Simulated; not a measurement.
Level of theory: DFT PBE, scalar-relativistic, plane waves, PAW. Several structures of Te2Mo2Pt from a search were relaxed, and the powder pattern of one of them was computed from 10° to 70° in 2θ (λ = 1.5406 Å).

Cu Kα1 powder pattern (kinematic, no thermal factors).
2θ (°) (relative intensity): 25.16 (91), 27.07 (15), 29.85 (8), 39.42 (100), 44.32 (55), 45.51 (14), 47.99 (29), 51.64 (13), 52.71 (2), 54.35 (9), 60.79 (28), 62.01 (3), 67.37 (10), 68.01 (6)

Question: Which structure gives it?
A. Space group P-6m2 (No. 187), hexagonal, a = 4.085 Å, c = 8.972 Å. Around Te lie 1 Pt at 2.74 Å and 3 Mo at 2.80 Å; around Mo lie 1 Mo at 2.47 Å, 3 Pt at 2.66 Å and 3 Te at 2.80 Å; Pt has 6 Mo at 2.66 Å and 2 Te at 2.74 Å.
B. Space group P-3m1 (No. 164), trigonal, a = 4.464 Å, c = 7.649 Å. Te has 1 Mo at 2.71 Å, 3 Mo at 2.92 Å and 3 Pt at 3.29 Å; Mo is surrounded by 3 Pt at 2.66 Å, 1 Te at 2.71 Å, 3 Mo at 2.90 Å and 3 Te at 2.92 Å; around Pt lie 6 Mo at 2.66 Å and 6 Te at 3.29 Å.
C. Space group P4/mbm (No. 127), tetragonal, a = 7.084 Å, c = 3.883 Å. Te has 6 Mo at 2.84–2.85 Å and 1 Te at 3.26 Å; around Mo lie 1 Mo at 2.60 Å, 2 Pt at 2.78 Å and 6 Te at 2.84–2.85 Å; around Pt lie 4 Mo at 2.78 Å and 8 Te at 3.29 Å.

Answer: A. Its strongest line, at 2θ = 39.42°, has d = λ/(2 sin θ) = 2.284 Å and is the (1 0 3) reflection of the conventional P-6m2 cell with a = 4.085 Å, c = 8.972 Å. The others have their strongest lines at 11.6° (P-3m1); 36.6° (P4/mbm). In energy it is the lowest of those shown.

These are computed cells and needn't be stable.

Cost: 3 of the runs behind this (PBE cell relaxation; inputs of 5 to 10 atoms) took 2.8 to 5.6 min of wall time each, on one thread of Arm Neoverse V2. Launch command: `dft run input.yaml --threads 1 --pin off --max-ram 2560MiB --backend cpu --events-out ev --progress --plain --runs-dir out`. The hosts were shared with other jobs. The program was a development build.
